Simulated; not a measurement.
**An added As started as a split pair with an As atom in zincblende AlAs, 65 atoms, charge −1**

All numbers come from an electronic-structure code (PAW, plane waves, no spin–orbit coupling) at the single k point (¼, ¼, ¼) without its symmetry partners. The atoms were relaxed with PBEsol in a fixed cell; other functionals are single points on those atoms unless said otherwise. The valence top and gap of the host come from its small cell on a dense mesh, with the band extrema sought between the mesh points, lined up by the mean potential, PBEsol gap 1.34 eV, HSE06 gap 2.09 eV. The charge correction uses an assumed dielectric constant of 10.1.

Relaxed structure:

```
CELL_PARAMETERS angstrom
11.34820 0.00000 0.00000
0.00000 11.34820 0.00000
0.00000 0.00000 11.34820
ATOMIC_POSITIONS crystal
Al 0.00031 0.00038 0.99725
Al 0.00736 0.00739 0.49708
Al 0.00251 0.49880 0.00417
Al 0.99942 0.50140 0.50022
Al 0.49875 0.00257 0.00407
Al 0.50122 0.99963 0.50022
Al 0.49835 0.49846 0.99736
Al 0.48512 0.48517 0.48642
Al 0.24947 0.24957 0.99884
Al 0.24234 0.24248 0.49757
Al 0.24427 0.74914 0.00331
Al 0.25073 0.74997 0.50072
Al 0.74908 0.24435 0.00334
Al 0.74989 0.25081 0.50071
Al 0.75070 0.75074 0.99894
Al 0.76630 0.76655 0.47728
Al 0.25052 0.99998 0.24868
Al 0.25195 0.99746 0.75126
Al 0.25019 0.49923 0.24994
Al 0.25218 0.50012 0.74926
Al 0.75180 0.00213 0.24788
Al 0.74927 0.99562 0.74722
Al 0.75002 0.50033 0.24497
Al 0.74874 0.50236 0.75198
Al 0.99982 0.25064 0.24875
Al 0.99748 0.25198 0.75122
Al 0.00209 0.75184 0.24788
Al 0.99531 0.74938 0.74722
Al 0.49920 0.25025 0.24991
Al 0.49990 0.25241 0.74926
Al 0.50011 0.75017 0.24501
Al 0.50244 0.74881 0.75196
As 0.12472 0.12487 0.12422
As 0.12492 0.12491 0.63046
As 0.12505 0.62431 0.12882
As 0.12502 0.62536 0.62513
As 0.62425 0.12505 0.12879
As 0.62518 0.12525 0.62514
As 0.62438 0.62457 0.12168
As 0.54990 0.54999 0.67276
As 0.37442 0.37448 0.12466
As 0.36324 0.36347 0.61991
As 0.37264 0.87530 0.12393
As 0.37789 0.87329 0.62488
As 0.87516 0.37275 0.12399
As 0.87325 0.37789 0.62489
As 0.87627 0.87632 0.12390
As 0.88555 0.88577 0.61771
As 0.37487 0.12408 0.37480
As 0.37596 0.12547 0.87517
As 0.37444 0.62768 0.37105
As 0.36975 0.62865 0.88071
As 0.87597 0.12712 0.37480
As 0.87306 0.12339 0.87357
As 0.87941 0.62346 0.36716
As 0.87852 0.62210 0.88057
As 0.12392 0.37501 0.37483
As 0.12540 0.37606 0.87518
As 0.12710 0.87604 0.37477
As 0.12324 0.87310 0.87354
As 0.62762 0.37453 0.37102
As 0.62853 0.36978 0.88076
As 0.62324 0.87960 0.36715
As 0.62213 0.87858 0.88045
As 0.70345 0.70322 0.66244
```

Chemical potentials μ are those of reference phases of the elements at zero temperature by the same functional (the usual solids, diamond for C, grey Sn, and the molecules H2, N2, O2, F2, Cl2, Br2 and S8).

| functional | E(defect) − E(host) − Σ nμ + q·E_VBM (eV) | monopole (eV) | alignment (eV) | formation energy at E_F = VBM (eV) | moment (μB) | wall time, shared host |
| --- | --- | --- | --- | --- | --- | --- |
| PBEsol | 4.09 | 0.18 | -0.18 | 4.09 | 0 (no spin) | 7.6 s on NVIDIA GB200 (relaxation) |

(1) Estimate the formation energy and moment that HSE06 gives on these atoms.

(2) How does the monopole term follow by hand for this cubic cell?

HSE06 one-electron levels near the gap (the ten most localised at most), from the host's valence top, not corrected for the charge's images:

| level (eV) | spin | filling | atoms sharing it | element of the atom with most weight |
| --- | --- | --- | --- | --- |
| -0.24 | both | 2.00 | 52.1 | spread |
| -0.22 | both | 2.00 | 48.5 | spread |
| 0.25 | both | 2.00 | 11.4 | As |
| 0.33 | both | 2.00 | 10.1 | As |
| 0.67 | both | 2.00 | 9.5 | As |

All elements are taken at their own reference at once; growth conditions shift these energies, within the limits that competing phases set.

One k point and a cell of this size can leave errors of several tenths of an eV in such numbers.

Results:

(1) 5.02 eV at E_F = VBM (5.02 eV before the monopole term 0.18 eV and the alignment -0.18 eV), moment 0 (no spin).

(2) q²·α·e²/(4πε₀)/(2εL) with the Madelung constant α = 2.837 and e²/4πε₀ = 14.40 eV·Å: 1 × 2.837 × 14.40 / (2 × 10.1 × 11.348) = 0.18 eV.
